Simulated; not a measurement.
KNaCl2 as one 4-atom ordering (R-3m) on the rocksalt lattice (r2SCAN geometry), in the program:

```cif
data_structure
_symmetry_space_group_name_H-M 'P 1'
_symmetry_Int_Tables_number 1
_cell_length_a 7.3531
_cell_length_b 7.3531
_cell_length_c 7.3531
_cell_angle_alpha 33.079
_cell_angle_beta 33.079
_cell_angle_gamma 33.079
_cell_volume 105.41
loop_
_atom_site_label
_atom_site_type_symbol
_atom_site_fract_x
_atom_site_fract_y
_atom_site_fract_z
_atom_site_occupancy
Na1 Na 0.00000 0.00000 0.00000 1
K1 K 0.50000 0.50000 0.50000 1
Cl1 Cl 0.25928 0.25928 0.25928 1
Cl2 Cl 0.74072 0.74072 0.74072 1
```

G0W0@r2SCAN with 396 empty bands, a screening cutoff of 140 eV and a 4×4×4 mesh (PAW, contour deformation) gives 8.194 eV over the mesh points, from an r2SCAN gap of 5.794 eV; it sums over 412 bands with 379 plane waves in the screening and a wave cutoff of 500 eV. The G0W0 figures hold for the stated bands, cutoff and mesh and aren't extrapolated. Note: simulated data, non-magnetic, for a generated structure that need not be the stable one.

(1) Estimate the gap with starting point HSE06.

(2) Estimate the gap with empty bands 171, screening cutoff 80 eV.

(3) Estimate the gap with starting point LDA.

(4) Estimate the gap with starting point PBE.

Answers

(1) 8.438 eV (+0.244 eV), from a Kohn-Sham gap of 6.438 eV.

(2) 8.011 eV (-0.183 eV), from a Kohn-Sham gap of 5.794 eV.

(3) 7.626 eV (-0.568 eV), from a Kohn-Sham gap of 4.668 eV.

(4) 7.802 eV (-0.392 eV), from a Kohn-Sham gap of 5.100 eV.

Timing: 5 timed runs behind this (inputs of 4 atoms) needed 2.3 to 14 min of wall time each (median 7.7 min), on 2 threads of Arm Neoverse V1. Launch command: `dft run input.yaml --threads 2 --pin off --max-ram 3686MiB --backend cpu --events-out ev --progress --plain --runs-dir out`. The hosts were shared with other jobs. The program was a development build.
